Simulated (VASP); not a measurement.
Au2S: electric field gradients with PBE

Au2S:

```xyz
3
Lattice="0.0000 3.1086 3.1086 3.1086 0.0000 3.1086 3.1086 3.1086 0.0000" Properties=species:S:1:pos:R:3 pbc="T T T"
S     0.0000    0.0000    0.0000
Au    1.5543    1.5543    1.5543
Au    4.6629    4.6629    4.6629
```

The cell comes from a database or a generator and needn't be the stable form of this composition.

```json
{"Program": "VASP 6.6.1", "Task": "electric field gradients", "Functional": "PBE", "Potentials or basis": "VASP PAW PBE potentials, release 64 (S, Au)", "Cutoff": "520 eV", "k mesh": "13 × 13 × 13", "Occupations": "fermi-dirac, width 0.05 eV", "Spin": "no spin polarisation", "Dipole correction": "no", "Further INCAR settings": "ALGO = Normal; EDIFF = 1e-08; NBANDS = 21"}
```

```json
{
  "Pressure": "-0.2 GPa",
  "Band gap on the k mesh": "none (metal or under the smearing width)"
}
```

Levels at points of the mesh, in eV from the Fermi level:
```
           k point  band 11  band 12  band 13  band 14  band 15  band 16  band 17  band 18
(0.00, 0.00, 0.00)    -1.84    -1.84     0.16     0.16     0.16     3.91     3.91     3.91
```

Electric field gradients, principal values (V/Å²):
```csv
atom,Vxx,Vyy,Vzz
1 S,0.000,0.000,0.001
2 Au,0.000,0.000,-0.001
3 Au,0.000,0.000,-0.001
```

Wall time 110 s on 1 thread of Intel(R) Xeon(R) Platinum 8259CL CPU @ 2.50GHz (Skylake/Cascade Lake) (shared host), peak memory 0.26 GiB.

The run has no spin-orbit coupling, so splittings on Au are missing.
